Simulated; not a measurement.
The calculation used an electronic-structure code, DFT PBE, scalar-relativistic, plane waves, PAW. Settings: cutoff 420 eV, Γ-centred meshes spaced at most about 0.3 Å⁻¹, and about 0.25 Å⁻¹ or finer for metals (2π included), Gaussian smearing. Collinear spin in cells that started with moments and kept them past the coarse steps, no spin elsewhere.

All energies are static (0 K, no zero-point motion). All come from trial cells, and lower structures may exist.

Task: Order these relaxed structures of MoH3 by energy, lowest first, with the energy over the lowest of them.
1.

```xyz
8
Lattice="3.6330 0.0000 0.0000 0.0000 3.6330 0.0000 0.0000 0.0000 3.6330" Properties=species:S:1:pos:R:3 pbc="T T T"
H     1.8165    0.9082    0.0000
H     1.8165    2.7247    0.0000
H     0.9082    0.0000    1.8165
H     2.7247    0.0000    1.8165
H     0.0000    1.8165    0.9082
H     0.0000    1.8165    2.7247
Mo    1.8165    1.8165    1.8165
Mo    0.0000    0.0000    0.0000
```

2.

```xyz
4
Lattice="2.9167 0.0000 0.0000 0.0000 2.9167 0.0000 0.0000 0.0000 2.9167" Properties=species:S:1:pos:R:3 pbc="T T T"
H     0.0000    1.4583    1.4583
H     1.4583    0.0000    1.4583
H     1.4583    1.4583    0.0000
Mo    0.0000    0.0000    0.0000
```

3.

```xyz
4
Lattice="3.6686 0.0000 0.0000 0.0000 3.6686 0.0000 0.0000 0.0000 3.6686" Properties=species:S:1:pos:R:3 pbc="T T T"
H     1.8343    0.0000    0.0000
H     0.0000    1.8343    0.0000
H     0.0000    0.0000    1.8343
Mo    0.0000    0.0000    0.0000
```

4.

```xyz
4
Lattice="0.0000 2.2585 2.2585 2.2585 0.0000 2.2585 2.2585 2.2585 0.0000" Properties=species:S:1:pos:R:3 pbc="T T T"
H     1.1293    1.1293    1.1293
H     3.3878    3.3878    3.3878
H     2.2585    2.2585    2.2585
Mo    0.0000    0.0000    0.0000
```

Result: 2 (0 meV/atom), 1 (45 meV/atom), 4 (93 meV/atom), 3 (345 meV/atom). Forms: 2 Cu3Au (L1_2) type, Pm-3m, moments up to 0.6 μB; 1 A15 type, Pm-3n, moments up to 0.8 μB; 4 BiF3 (D0_3) type, Fm-3m, no spin; 3 ReO3 type, Pm-3m, moments up to 1.3 μB. Counting H atoms around Mo (those within 1.25 times the shortest such distance or 1.15 times the sum of covalent radii; a plus sign parts nearer from farther groups): cell 2 has Mo 12; cell 1 has Mo 12; cell 4 has Mo 8+6; cell 3 has Mo 6. Even the lowest lies +0.32 eV/atom against the elements.

With hydrogen, zero-point motion can shift such differences by 10 meV/atom or more. Another magnetic order may lie lower. Cells relaxed within their symmetry can be saddle points. Some structure types and database cells were kept out of the candidates from the start, so a known form may be missing.

Cost: 4 of the runs behind this (PBE cell relaxation; inputs of 4 to 8 atoms) needed 16 to 62 s of wall time each, on one thread of Intel Xeon at 2.7 GHz. Launch command: `dft run input.yaml --threads 1 --pin off --max-ram 2560MiB --backend cpu --events-out ev --progress --plain --runs-dir out`. The hosts were shared, so the times are rough. The program was a development build.
